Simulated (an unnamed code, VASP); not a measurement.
## Si13C14 (C_Si): VASP beside the unnamed code

Wanted: the spread between two codes on one cell, functional and k mesh. The cell is taken from a series of runs on this material, whose earlier steps may have relaxed, scaled, displaced or heated it; both programs get it as it stands.

Method: plane waves, with VASP 6.6.1 beside it; r2SCAN, in the unnamed code.

**1. The starting structure**

The cell holds 54 atoms: 26 Si and 28 C. Cell: a = 9.242 Å, b = 9.242 Å, c = 9.242 Å, α = 60.0°, β = 60.0°, γ = 60.0°. It derives from SiC (SiC (F-43m)). Nearest the centre at fractional (0.333, 0.667, 0.667): C44 at 0.00 Å, C43 at 1.70 Å, C41 at 1.70 Å, C45 at 1.70 Å, C35 at 1.70 Å, Si25 at 3.04 Å, Si23 at 3.04 Å, Si26 at 3.04 Å.

As a file:

```xyz
54
Lattice="0.0000 6.5348 6.5348 6.5348 0.0000 6.5348 6.5348 6.5348 0.0000" Properties=species:S:1:pos:R:3 pbc="T T T"
Si    0.0018    6.5336    6.5318
Si    2.1822    8.7100    6.5333
Si   10.8692    4.3814    6.5458
Si    2.1822    6.5350    8.7083
Si    4.3579    8.7108    8.7090
Si    6.5369   10.8897    8.7103
Si   10.8692    6.5476    4.3797
Si    6.5369    8.7120   10.8879
Si    8.7004    4.3798    4.3780
Si    6.5357    2.1781    8.7112
Si    8.7297    4.3812    8.6857
Si   10.8697    6.5182    8.6859
Si    8.7297    8.6875    4.3794
Si    4.3593    4.3548    4.3530
Si    6.5617    6.5185    4.3780
Si   10.8697    8.6877    6.5164
Si    6.5617    4.3797    6.5167
Si    6.5356    4.3536   10.8867
Si    2.1807    6.5336    4.3530
Si   10.8949    8.7129   10.8868
Si    2.1807    4.3547    6.5318
Si    4.3571    6.5350    6.5332
Si    6.5632    8.6875    6.5460
Si    4.3601    4.3537    8.7112
Si    6.5632    6.5477    8.6857
Si    8.6999    8.6878    8.6860
C     1.0910    1.0884    1.0866
C     3.2715    3.2646    1.0877
C     5.4524    5.4436    1.0884
C     3.2715    1.0894    3.2628
C     5.4478    3.2657    3.2639
C     7.6258    5.4438    3.2619
C     5.4524    1.0901    5.4418
C     7.6258    3.2636    5.4420
C     9.6989    5.5522    5.5505
C     1.0934    3.2661    3.2643
C     3.2722    5.4436    3.2686
C     5.4487    7.6219    3.2649
C     3.2722    3.2704    5.4418
C     5.4457    5.4438    5.4420
C     7.7344    7.5168    5.5505
C     5.4487    3.2667    7.6201
C     7.7344    5.5523    7.5150
C     8.7156    6.5334    6.5316
C     9.6981    7.5158    7.5140
C     1.0913    5.4441    5.4424
C     3.2704    7.6232    5.4421
C     5.4480    9.8009    5.4445
C     3.2704    5.4438    7.6215
C     5.4465    7.6242    7.6224
C     7.6256    9.8053    7.6231
C     5.4480    5.4463    9.7992
C     7.6256    7.6249    9.8035
C     9.8039    9.8015    9.7997
```

**2. The unnamed code: single point, r2SCAN, pair 1**

The unnamed code runs on its default PAW (the set named soft_2) files.

With cell and atoms fixed, the geometry can't cause a difference; cores, projectors, grids and the points listed under the comparison can.

The input, input.yaml:

```yaml
crystal:
  checkpoint: "../qm1_M1.relax.run"
  host: checkpoint
basis:
  ecutwfc: 500
  xc_grid: 2
hamiltonian:
  xc: r2scan
kpoints:
  mp_grid: { grid: [2, 2, 2], shift: [0.5, 0.5, 0.5] }
scf:
  occupations: { method: fixed }
  max_iter: 60
output:
  forces: true
  eigenvalues: true
  charged_corrections: { defect_position: [0.333333, 0.666667, 0.666667] }
checkpoint:
  read: "../qm1_M1.relax.run"
  write: "../qm1_M1.point_neutral.run"
  compress: false
  write_wavefunctions: false
  write_every: 100000
```

On the command line:

```
dft run input.yaml --threads 4 --pin off --max-ram 7536MiB --backend cpu --events-out ev --progress --plain --runs-dir out
```

Numbers of over 12 decimals in the logs are rounded to 6 here.

The log of the run:

```text
Warning: checkpoint.read: spin treatment differs: saved collinear, current unpolarized; the saved charge density seeds this run and the saved magnetisation is not carried: this deck is unpolarised; the saved density holds an absolute magnetisation of 1.0e0 μB; saved orbitals and DFT+U occupations are not carried; the saved kinetic-energy density and PAW projector densities are carried summed over spin
checkpoint.read: the saved state was converged at a total charge of -1 e, and this run's is 0 e: a saved density that it takes is scaled to its electron count
crystal.checkpoint: the structure is that of <dir>, a `relax` run, at its step 5: its result, under r2scan at a charge of -1 e; 54 atoms read, 0 with a starting moment; this deck's charge is 0 e; crystal.structure_sha256 for this input is
Engine: dft, aarch64-unknown-linux-gnu
Pseudopotentials: kind: paw
Pseudopotential: Si, paw, valence charge 4, recommended cutoff 500 eV (meta_gga), Si.paw
Pseudopotential: C, paw, valence charge 4, recommended cutoff 500 eV (meta_gga), C.paw
Functional definition: r2SCAN
  parameter k0 = 0.174
  parameter k1 = 0.065
  parameter a1 = 4.9479
  exchange = r2scan_x(k0 = k0, k1 = k1, a1 = a1)
  correlation = r2scan_c
Crystal: 54 atoms, lattice volume = 558.130 Å³
Basis set: ecut = 500 eV, 14163 PW (Γ), exchange–correlation on 144×144×144 points (8 copies of the dense FFT grid, shifted against one another)
Bands: 162, of which v1, the nominal top of the filled ones, is band 108 counted from 1 (107 counted from 0)
Symmetry: 1 space group operations
Space group: P1 (ITA 1), of the structure as read, at distance tolerance 8.2e-5 Å
k-points: 4 of 8 (time reversal used)
Non-local potential: Si, projectors of the file, l = 0: 2, l = 1: 2, l = 2: 2
Non-local potential: C, projectors of the file, l = 0: 2, l = 1: 2, l = 2: 1
PAW form: soft (Blöchl's): semilocal exchange-correlation on the pseudo side does not see the compensation charge
PAW frozen core: Si, regenerated for the run's functional (the file was generated under x = pbe(κ = 0.804, μ = 0.219515), c = pbe(β = 0.066725))
PAW frozen core: C, regenerated for the run's functional (the file was generated under x = pbe(κ = 0.804, μ = 0.219515), c = pbe(β = 0.066725))
PAW one-centre angular grid: Si, 302 points (default); XC on 160 Gauss nodes
PAW one-centre angular grid: C, 302 points (default); XC on 239 of its mesh's 2573 points in the sphere
Initial density: read from a saved state, or passed on in memory by an earlier SCF of this step, an earlier step, the calling program or the single point that the run made first
Initial wavefunctions: pseudopotential atomic-orbital guess
Functional: x = r2scan, c = r2scan; τ floored in thin density (d = 2e-4 eV/Å³)
iter 1 solved again at ethr=6.01e-5 eV; its pass at ethr=3.10e-3 eV (dr2=1.30e-1 eV) is discarded
SCF iter   1: F=—  HF=-23674.543775 eV  |F-HF|=—  |Δ(HF+E_count)|=         —  Δρ=4.01e-3  dr2=1.26e-1  dr2_τ=2.24e-3  ethr=6.01e-5  ⟨swp⟩=1.8  Hψ=3200  notcnv=0  defer=207
preconditioner: auto → Resta (q_TF=auto, 2.329 Å⁻¹)  ε∞=4.3  [insulator: Δε(μ)=2.331 eV  Ē_g=12.754 eV  n_scr=112 (ndim 8)  ℏωp=23.1 eV  f_vac=0.000  ε∞_Penn≈4.3]
SCF iter   2: F=—  HF=-23674.506918 eV  |F-HF|=—  |Δ(HF+E_count)|=   3.69e-2  Δρ=1.40e-3  dr2=1.55e-2  dr2_τ=1.47e-3  ethr=5.83e-5  ⟨swp⟩=2.8  Hψ=871  notcnv=0  defer=207
SCF iter   3: F=—  HF=-23674.508167 eV  |F-HF|=—  |Δ(HF+E_count)|=   1.25e-3  Δρ=5.58e-4  dr2=1.96e-3  dr2_τ=3.19e-5  ethr=7.15e-6  ⟨swp⟩=2.0  Hψ=701  notcnv=0  defer=59
automatic band count: iteration 3 solves 125 bands in place of 162: the levels show a gap, and the empty bands left out lie too high to hold charge; the band table lists the bands solved (type scf.n_extra_bands for more)
SCF iter   4: F=—  HF=-23674.508663 eV  |F-HF|=—  |Δ(HF+E_count)|=   4.96e-4  Δρ=1.16e-4  dr2=7.85e-5  dr2_τ=8.85e-6  ethr=9.06e-7  ⟨swp⟩=2.0  Hψ=790  notcnv=0  defer=59
SCF iter   5: F=—  HF=-23674.508423 eV  |F-HF|=—  |Δ(HF+E_count)|=   2.40e-4  Δρ=3.58e-5  dr2=5.66e-6  dr2_τ=1.90e-7  ethr=3.64e-8  ⟨swp⟩=2.0  Hψ=889  notcnv=0  defer=43
SCF iter   6: F=—  HF=-23674.508425 eV  |F-HF|=—  |Δ(HF+E_count)|=   2.13e-6  Δρ=1.05e-5  dr2=7.50e-7  dr2_τ=2.70e-8  ethr=2.62e-9  ⟨swp⟩=2.0  Hψ=859  notcnv=0  defer=43
SCF iter   7: F=-23674.508425 eV  HF=-23674.508425 eV  |F-HF|=2.15e-8  |Δ(HF+E_count)|=   8.23e-8  Δρ=2.42e-6  dr2=4.30e-8  dr2_τ=3.82e-9  ethr=4.63e-11  ⟨swp⟩=13.0  Hψ=2644  notcnv=0
SCF 1 converged in 7 iterations: F = -23674.508425 eV  dr2 = 4.30e-8
  greatest PAW one-centre occupation: 0.660 electrons in one spin orbital (limit 2), on the C atom at site 51 (counted from 0), in its partial waves of l = 0
SCF converged after 7 iterations
Free energy (F): -23674.508425 eV
Harris-Foulkes:  -23674.508425 eV  (|F-HF|=2.15e-8)
Internal energy: -23674.508425 eV  (E = F + TS)
E sigma→0 (E₀):  -23674.508425 eV
Fermi energy:    9.181542 eV
--- Per-component energies (eV) ---
  E_band       = 653.990485
  E_kinetic    = 3687.808818
  E_local      = -2892.545695  (includes V_loc(G=0)·N_el)
  E_nonlocal   = 1357.456182
  E_hartree    = 899.935553
  E_xc         = -2720.670528
  E_vxc        = -3202.376349  (∫ρ·V_xc dr)
  E_paw        = -16326.307039  (= ΣΔE_a)
  E_vpaw       = -247.500916  (= ΣTr[D̂ρ^β])
  E_aug_tail   = 0.000219  (compensation charges beyond the density's cutoff)
  E_vtau       = 151.282476  (kinetic-family band-sum trace: ∫τ·v_τ [+ j·A + Jᵃ·Aᵃ] dr)
  E_ewald      = -7677.505013
  E_core_change = -2.680922  (= ΣΔE_core)
  E_smearing   = -0.000000  (= −TS)
  E_closure    = -0.000000  (closes the sum)
  Σ components = -23674.508425   (vs F -23674.508425, Δ=0.00e0)
--- Forces (eV/Å), atoms counted from 1 ---
  atom   1  Si     0.04380604     0.00011705    -0.00271112
  atom   2  C      0.01092311    -0.00102606     0.00014100
  atom   3  Si    -0.03824724     0.04502158    -0.03799041
  atom   4  C     -0.00276775    -0.01598471    -0.00270885
  atom   5  Si     0.00967423    -0.03386877     0.01572141
  atom   6  C     -0.02601050    -0.00240836    -0.01803676
  atom   7  Si    -0.03810396    -0.03863971     0.04128604
  atom   8  C     -0.00505558    -0.00285927    -0.01546730
  atom   9  Si     0.05002241     0.04900667     0.04696048
  atom  10  C      0.00057894     0.00184553     0.00078453
  atom  11  Si    -0.00513182    -0.00485033     0.03558318
  atom  12  C      0.00194581     0.00218438    -0.02019282
  atom  13  Si     0.01409807     0.01681643    -0.03320293
  atom  14  C     -0.02629910    -0.01946335    -0.00146291
  atom  15  Si    -0.00553333     0.03569615    -0.00350238
  atom  16  C      0.00147603    -0.02069931     0.00141026
  atom  17  Si     0.02664318     0.00179672     0.00398443
  atom  18  C     -0.02286971    -0.01070822    -0.00954803
  atom  19  Si     0.04698769    -0.02759499    -0.03104481
  atom  20  C     -0.03569790     0.00592212     0.00752906
  atom  21  Si     0.01483620    -0.02694594     0.00482097
  atom  22  C     -0.01841603    -0.00213708    -0.02432764
  atom  23  Si    -0.00318933     0.03397442    -0.00219746
  atom  24  C     -0.00501744     0.01641498    -0.00329738
[...]
atom  47  Si    -0.02867852     0.00670751     0.01460775
  atom  48  C     -0.00274619    -0.02534247    -0.01634451
  atom  49  Si    -0.02650114     0.04809667    -0.03022773
  atom  50  C      0.00623212    -0.03526976     0.00881992
  atom  51  Si    -0.02715900     0.00919386     0.00349921
  atom  52  C     -0.00351532    -0.01689064    -0.02451159
  atom  53  Si     0.04095433    -0.00665697    -0.00473923
  atom  54  C      0.01469673    -0.00374972    -0.00376539
  max |Σ_I F_I| component: 1.32e-3 eV/Å
--- Band table (eV) ---
  k-point 0: bands = [... 104 lower, 8.6406, 8.6412, 9.1809, 9.1815, 12.0275, 12.1098, 12.1101, 12.3493, ... 13 higher]
  k-point 1: bands = [... 104 lower, 8.5002, 8.5898, 8.8373, 9.0437, 11.4653, 12.6074, 12.7201, 13.0793, ... 13 higher]
  k-point 2: bands = [... 104 lower, 8.5002, 8.5895, 8.8372, 9.0435, 11.4652, 12.6073, 12.7201, 13.0795, ... 13 higher]
  k-point 3: bands = [... 104 lower, 8.5003, 8.5892, 8.8372, 9.0431, 11.4652, 12.6073, 12.7201, 13.0794, ... 13 higher]
```

Elapsed: 31 s, on 4 threads of Arm Neoverse V1, shared host; peak memory 2.5 GiB.

Reading the cycles: dr2 is the Hartree energy of the density residual (eV), the measure of convergence; HF is the Harris–Foulkes estimate of the energy, which meets the free energy F at convergence.

**3. VASP: single point, r2SCAN, pair 1**

The same cell, functional and mesh now go to VASP, with its own data sets.

Lines of VASP's logs that name or quote its potential files are left out.

The input, INCAR:

```
SYSTEM = Si13C14
PREC = Accurate
ENCUT = 580
EDIFF = 1E-06
NELM = 120
ISMEAR = 0
SIGMA = 0.01
LREAL = Auto
ALGO = Normal
METAGGA = R2SCAN
LASPH = .TRUE.
NBANDS = 152
LORBIT = 11
LWAVE = .FALSE.
LCHARG = .FALSE.
ISIF = 2
ISYM = 0
GGA_COMPAT = .FALSE.
EFERMI = MIDGAP
LMIXTAU = .TRUE.
KPAR = 4
```

The input, POSCAR:

```
Si13C14
1.0
    0.0000000000      6.5348422423      6.5348422423
    6.5348422423      0.0000000000      6.5348422423
    6.5348422423      6.5348422423      0.0000000000
Si C
26 28
Direct
    0.9995291388      0.0000045576      0.0002740780
    0.9993449600      0.0004118757      0.3335137548
    0.0044403642      0.9972437891      0.6660321372
    0.9993449600      0.3332442344      0.0006813962
    0.9994033562      0.3333031155      0.3335726359
    0.9994950349      0.3334038047      0.6669079496
    0.0044403642      0.6657626168      0.9975133096
    0.9994950349      0.6666384291      0.3336733251
    0.0043952836      0.6655554457      0.6658249661
    0.3331082828      0.9999296200      0.0001991405
    0.3318560125      0.9972826521      0.3385821722
    0.3316380039      0.9975332100      0.6658089874
    0.3318560125      0.3383126517      0.9975521725
    0.3327207532      0.3334052962      0.3336748166
    0.3316604982      0.3382814660      0.6658354794
    0.3316380039      0.6655394670      0.9978027304
    0.3316604982      0.6655659589      0.3385509865
    0.6660269490      0.9999217418      0.0001912623
    0.6661088447      0.0000094334      0.3336982633
    0.6660285844      0.9999290790      0.6672770920
    0.6661088447      0.3334287429      0.0002789538
    0.6665152634      0.3332389058      0.3335084262
    0.6633837908      0.3383169752      0.6660239048
    0.6660285844      0.6670075716      0.0001985995
    0.6633837908      0.6657543844      0.3385864956
    0.6636607400      0.6655209628      0.6657904833
    0.0829407615      0.0833400723      0.0836095927
    0.0826941221      0.0837469493      0.4168707796
    0.0825972615      0.0839506922      0.7504107433
    0.0826941221      0.4166012592      0.0840164697
    0.0827732541      0.4166945297      0.4169640501
    0.0826249186      0.4165256012      0.7504176655
    0.0825972615      0.7501412229      0.0842202127
    0.0826249186      0.7501481451      0.4167951216
    0.1074113149      0.7419536200      0.7422231404
    0.4160011971      0.0835250586      0.0837945790
    0.4162361286      0.0839511625      0.4167738292
    0.4160843763      0.0835325092      0.7502629404
    0.4162361286      0.4165043087      0.0842206829
    0.4162429192      0.4165296557      0.4167991762
    0.4080316657      0.4413410936      0.7422293683
    0.4160843763      0.7499934199      0.0838020297
    0.4080316657      0.7419598479      0.4416106140
    0.3327810480      0.6667239174      0.6669934378
    0.4079395451      0.7418983954      0.7421679158
    0.7494593573      0.0833652858      0.0836348063
    0.7494385896      0.0833411093      0.4171151140
    0.7496254611      0.0835225505      0.7501676537
    0.7494385896      0.4168455936      0.0836106297
    0.7498352134      0.4165967042      0.4168662246
    0.7500392329      0.4164949676      0.7504196806
    0.7496254611      0.7498981333      0.0837920709
    0.7500392329      0.7501501602      0.4167644880
    0.7496242515      0.7499905718      0.7502600922
```

The input, KPOINTS:

```
Points of the shifted mesh
8
Reciprocal
 0.2500000000  0.2500000000  0.2500000000 1
 0.2500000000  0.2500000000  0.7500000000 1
 0.2500000000  0.7500000000  0.2500000000 1
 0.2500000000  0.7500000000  0.7500000000 1
 0.7500000000  0.2500000000  0.2500000000 1
 0.7500000000  0.2500000000  0.7500000000 1
 0.7500000000  0.7500000000  0.2500000000 1
 0.7500000000  0.7500000000  0.7500000000 1
```

PAW data sets: Si and C (PBE family, release 64).

On the command line:

```
mpirun -np 8 vasp_std
```

The log of the run:

```text
[banner, memory and clock lines left out]
running    8 mpi-ranks, on    1 nodes
[...]
|                                                                             |
|           W    W    AA    RRRRR   N    N  II  N    N   GGGG   !!!           |
|           W    W   A  A   R    R  NN   N  II  NN   N  G    G  !!!           |
|           W    W  A    A  R    R  N N  N  II  N N  N  G       !!!           |
|           W WW W  AAAAAA  RRRRR   N  N N  II  N  N N  G  GGG   !            |
|           WW  WW  A    A  R   R   N   NN  II  N   NN  G    G                |
|           W    W  A    A  R    R  N    N  II  N    N   GGGG   !!!           |
|                                                                             |
|     For optimal performance we recommend to set                             |
|       NCORE = 2 up to number-of-cores-per-socket                            |
|     NCORE specifies how many cores store one orbital (NPAR=cpu/NCORE).      |
|     This setting can greatly improve the performance of VASP for DFT.       |
[...]
|               ----> ADVICE to this user running VASP <----                  |
|                                                                             |
|     You enforced a specific xc type in the INCAR file but a different       |
|     [... a line on the potential file left out ...]
|     I HOPE YOU KNOW WHAT YOU ARE DOING!                                     |
|                                                                             |

 LDA part: xc-table for (None), standard interpolation
 POSCAR, INCAR and KPOINTS ok, starting setup
[...]
entering main loop
       N       E                     dE             d eps       ncg     rms          rms(c)
DAV:   1     0.567453724330E+03    0.56745E+03   -0.10852E+05  2432   0.145E+03
DAV:   2    -0.521695564792E+03   -0.10891E+04   -0.10281E+04  2992   0.246E+02
DAV:   3    -0.596560268352E+03   -0.74865E+02   -0.74097E+02  2992   0.596E+01
DAV:   4    -0.598122804276E+03   -0.15625E+01   -0.15569E+01  3024   0.936E+00
[...]
DAV:  20    -0.518941464438E+03    0.77329E-05   -0.63802E-06  2768   0.613E-03    0.128E-01
DAV:  21    -0.518941451639E+03    0.12798E-04   -0.17115E-05  2928   0.108E-02    0.802E-02
DAV:  22    -0.518941452619E+03   -0.97947E-06   -0.29054E-06  2304   0.477E-03
   1 F= -.51894145E+03 E0= -.51894145E+03  d E =0.000000E+00
```

Hardware: 8 MPI ranks of AMD EPYC 9R45 (Zen 5), shared host.

From OUTCAR (step 3):

```text
  Total      -14.0970970    -14.0862901    -14.0902119     -0.4115569     -0.4223303     -0.4135573
  in kB      -40.4673675    -40.4363448    -40.4476029     -1.1814223     -1.2123485     -1.1871646
  external PRESSURE =     -40.4504384 kB  Pullay stress =       0.0000000 kB

 POSITION                                       TOTAL-FORCE (eV/Angst)
 -----------------------------------------------------------------------------------
      0.00182      6.53356      6.53180         0.043985     -0.001716     -0.002122
      2.18215      8.71002      6.53325        -0.040146      0.040191     -0.039434
     10.86925      4.38143      6.54585         0.013336     -0.035458      0.023991
      2.18215      6.53501      8.70826        -0.041024     -0.039299      0.040829
      4.35793      8.71079      8.70903         0.049391      0.048206      0.048897
      6.53688     10.88968      8.71028        -0.004304     -0.000695      0.031822
     10.86925      6.54761      4.37967         0.012220      0.023459     -0.034555
      6.53688      8.71204     10.88792        -0.004196      0.032592     -0.002640
      8.70036      4.37978      4.37802         0.021700      0.003119      0.002176
      6.53568      2.17811      8.71119         0.047422     -0.034379     -0.033680
      8.72967      4.38121      8.68571         0.021215     -0.028668      0.008116
     10.86968      6.51816      8.68592         0.000026      0.024372     -0.000219
      8.72967      8.68747      4.37945         0.021875      0.008000     -0.028563
      4.35926      4.35479      4.35303         0.034890     -0.003900     -0.003638
[...]
-----------------------------------------------------------------------------------
    total drift:                               -0.005803     -0.004415     -0.008863

  FREE ENERGIE OF THE ION-ELECTRON SYSTEM (eV)
  ---------------------------------------------------
  free  energy   TOTEN  =      -518.9414526187 eV

  energy  without entropy=     -518.9414526187  energy(sigma->0) =     -518.94145262

[... 1 further part left out ...]
```

The run ends at a pressure of -4.05 GPa, with forces up to 0.085 eV/Å.

**4. Differences**

Known differences besides the potentials themselves: VASP keeps PBE cores, the unnamed code makes them for the functional; fixed occupations in the unnamed code, narrow Gaussian smearing in VASP; the cutoff is 500 eV in the unnamed code and 580 eV in VASP (PREC = Accurate, projectors in real space). Total energies have different zeros and are not compared.

The two programs side by side:

```tsv
quantity	unnamed code	VASP	difference
gap on the k mesh (eV)	2.284	2.295	-0.011
```

Forces on 10 of the 54 atoms, those with the largest forces and the largest differences (eV/Å; atoms numbered as in POSCAR):

```tsv
atom	unnamed code x, y, z	VASP x, y, z
Si2	-0.038, 0.045, -0.038	-0.040, 0.040, -0.039
Si4	-0.038, -0.039, 0.041	-0.041, -0.039, 0.041
Si5	0.050, 0.049, 0.047	0.049, 0.048, 0.049
Si10	0.047, -0.028, -0.031	0.047, -0.034, -0.034
Si18	0.040, 0.040, 0.039	0.041, 0.044, 0.043
Si22	0.045, -0.041, -0.038	0.046, -0.040, -0.040
Si24	-0.027, 0.048, -0.030	-0.033, 0.047, -0.029
C35	-0.023, -0.011, -0.010	-0.007, -0.026, -0.026
C41	-0.011, -0.020, -0.012	-0.030, -0.003, -0.027
C45	-0.001, 0.007, 0.009	0.015, 0.024, 0.023
```

The forces differ by 5.1 meV/Å r.m.s., which is 22.5 % of the r.m.s. force of 0.023 eV/Å (both taken over all components). A gap on the mesh is an upper bound, since the band edges may lie between its points. VASP's last cycles still show a density residual of 8e-03, so its state may not be settled.

[end of part 1 of 2]

[Lines on the potential files, build, host, timing and source positions are cut from VASP's logs without a mark.]

[Logs are printed without paths, hosts, clocks, repeated set-up lines and the standing remarks that a program may print on its own settings, such as how far it seeks lower states.]

[Hosts, paths, dates, database ids (printed as entryN), source tags and the programs' standing remarks are cut or masked in the printed files.]

[VASP runs that did not converge can be left out without a line of their own.]
